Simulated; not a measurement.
Theory: DFT PBE, scalar-relativistic, plane waves, PAW. All cells share a 420 eV cutoff and Γ-centred k meshes spaced at most about 0.3 Å⁻¹ (about 0.25 or finer for metals, 2π included). No spin polarisation.

Each guess is relaxed in cell and atoms at zero pressure, on a coarse mesh first where it starts far from rest and then on a converged one. The steps can't lower the symmetry of the start, but it can rise. Energies are static (0 K, no zero-point motion).

Two unrelaxed guesses for ScNb2O3:

A.

```
CELL_PARAMETERS angstrom
5.12689 0.00000 0.00000
-2.56344 4.44002 0.00000
0.00000 0.00000 3.37649
ATOMIC_POSITIONS crystal
Sc 0.00000 0.00000 0.00000
Nb 0.66667 0.33333 0.00000
Nb 0.33333 0.66667 0.00000
O 0.00000 0.50000 0.50000
O 0.50000 0.50000 0.50000
O 0.50000 0.00000 0.50000
```

B.

```
CELL_PARAMETERS angstrom
2.42166 1.39815 3.98937
-2.42166 1.39815 3.98937
0.00000 -2.79629 3.98937
ATOMIC_POSITIONS crystal
Sc 0.00000 0.00000 0.00000
Nb 0.37773 0.37773 0.37773
Nb 0.62227 0.62227 0.62227
O 0.00000 0.50000 0.00000
O 0.00000 0.00000 0.50000
O 0.50000 0.00000 0.00000
```

Task: Where do they end, and which end is lower?

Result: B ends lower, by 116 meV/atom. A: P6/mmm at 12.8 Å³/atom → P6/mmm at 12.5 Å³/atom; B: R-3m at 13.5 Å³/atom → R-3m at 12.6 Å³/atom. Counting O atoms around Nb and Sc (those within 1.25 times the shortest such distance or 1.15 times the sum of covalent radii; the shortest distance is added where it is long for a bond), the end of A has Sc 12 from 3.0 Å, Nb 6 and the end of B has Sc 6, Nb 3. End of A. Conventional cell: a = 5.145 Å, c = 3.271 Å. Sc has 6 Nb at 2.97 Å, 12 O at 3.05 Å and 2 Sc at 3.27 Å; Nb is surrounded by 6 O at 2.21 Å, 3 Nb at 2.97 Å and 3 Sc at 2.97 Å; O has 4 Nb at 2.21 Å, 4 O at 2.57 Å and 4 Sc at 3.05 Å. End of B. Conventional cell: a = 5.402 Å, c = 8.939 Å. Sc is surrounded by 6 O at 2.16 Å and 8 Nb at 2.97–3.12 Å; around Nb lie 3 O at 2.15 Å, 4 Sc at 2.97–3.12 Å, 4 Nb at 3.00–3.12 Å and 6 O at 3.09 Å; around O lie 2 Nb at 2.15 Å and 2 Sc at 2.16 Å.

Cells without such a test can be saddle points. Shaken at random and relaxed again, the end of B falls into a cell with space group Cc (No. 9), 0.55 eV/atom lower, so it is a saddle point or a shallow minimum. Neither end is the lowest form computed: that has space group P6_3/mcm (No. 193) and lies 0.58 eV/atom below the better end. In R-3m, P6/mmm an odd number of electrons in the primitive cell allows no gap without spin; a larger cell or a magnetic state could open one. A magnetic state wasn't ruled out in cells without spin, among them R-3m, P6/mmm. Some types were kept out of the candidates beforehand, so the set may lack a known form.
